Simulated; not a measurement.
Method: DFT PBE, scalar-relativistic, plane waves, PAW. Cutoff 420 eV, Γ-centred meshes of about 0.25 Å⁻¹ or finer for metals and 0.3 Å⁻¹ for insulators (2π included), Gaussian smearing. No spin polarisation.

All energies are static (0 K, no zero-point motion).

Two forms of Ca2Al2O3 were relaxed alike.

A.

```cif
data_structure
_symmetry_space_group_name_H-M 'I2_13'
_symmetry_Int_Tables_number 199
_cell_length_a 7.4079
_cell_length_b 7.4079
_cell_length_c 7.4079
_cell_angle_alpha 90.000
_cell_angle_beta 90.000
_cell_angle_gamma 90.000
_cell_volume 406.52
loop_
_atom_site_label
_atom_site_type_symbol
_atom_site_symmetry_multiplicity
_atom_site_Wyckoff_symbol
_atom_site_fract_x
_atom_site_fract_y
_atom_site_fract_z
_atom_site_occupancy
Ca1 Ca 8 a 0.24948 0.75052 0.25052 1
Al1 Al 8 a 0.99941 0.49941 0.00059 1
O1 O 12 b 0.25000 0.02639 0.50000 1
```

B.

```cif
data_structure
_symmetry_space_group_name_H-M 'R-3m:H'
_symmetry_Int_Tables_number 166
_cell_length_a 5.3964
_cell_length_b 5.3964
_cell_length_c 12.5334
_cell_angle_alpha 90.000
_cell_angle_beta 90.000
_cell_angle_gamma 120.000
_cell_volume 316.08
loop_
_atom_site_label
_atom_site_type_symbol
_atom_site_symmetry_multiplicity
_atom_site_Wyckoff_symbol
_atom_site_fract_x
_atom_site_fract_y
_atom_site_fract_z
_atom_site_occupancy
Ca1 Ca 3 a 0.00000 0.00000 0.00000 1
Ca2 Ca 3 b 0.33333 0.66667 0.16667 1
Al1 Al 6 c 0.33333 0.66667 0.42364 1
O1 O 9 d 0.33333 0.16667 0.16667 1
```

Question: Which is lower in energy, and by how much?

Answer: A is lower, by 8 meV/atom. A has space group I2_13 (No. 199), 14.5 Å³/atom and no gap on its mesh; B has space group R-3m (No. 166), 15.1 Å³/atom and no gap. Counting O atoms around Al and Ca (those within 1.25 times the shortest such distance or 1.15 times the sum of covalent radii; a plus sign parts nearer from farther groups), A has Ca 3+3, Al 3 and B has Ca 6, Al 3. The denser one is the lower, and pressure would at first widen the difference. Both come from trial cells of a structure search.

The k mesh leaves some 4 meV/atom of noise in the energy of each metallic cell. The zero gap of I2_13 may come from the functional, which often closes small gaps, or the cell may be a true semimetal. Trial moments fell under 0.15 μB along the way in I2_13 and R-3m; another start might hold them. With atoms moved at random, B (by 6 meV/atom) fell into a lower structure and A came back.

Wall times, where recorded: PBE single point (4 runs, 7 to 14 atoms), 11 to 17 s each on one thread; PBE cell relaxation (2 runs, 7 to 14 atoms), 23 to 51 s each on one thread; PBE phonon run, 3.5 min on 3 threads. They ran on Intel Xeon 6975P-C (Granite Rapids). Launch command of the longest: `dft run input.yaml --threads 3 --pin off --max-ram 7680MiB --backend cpu --events-out ev --progress --plain --runs-dir out`. This isn't a like-for-like benchmark. The hosts were shared, so the times are rough. The program was a development build.
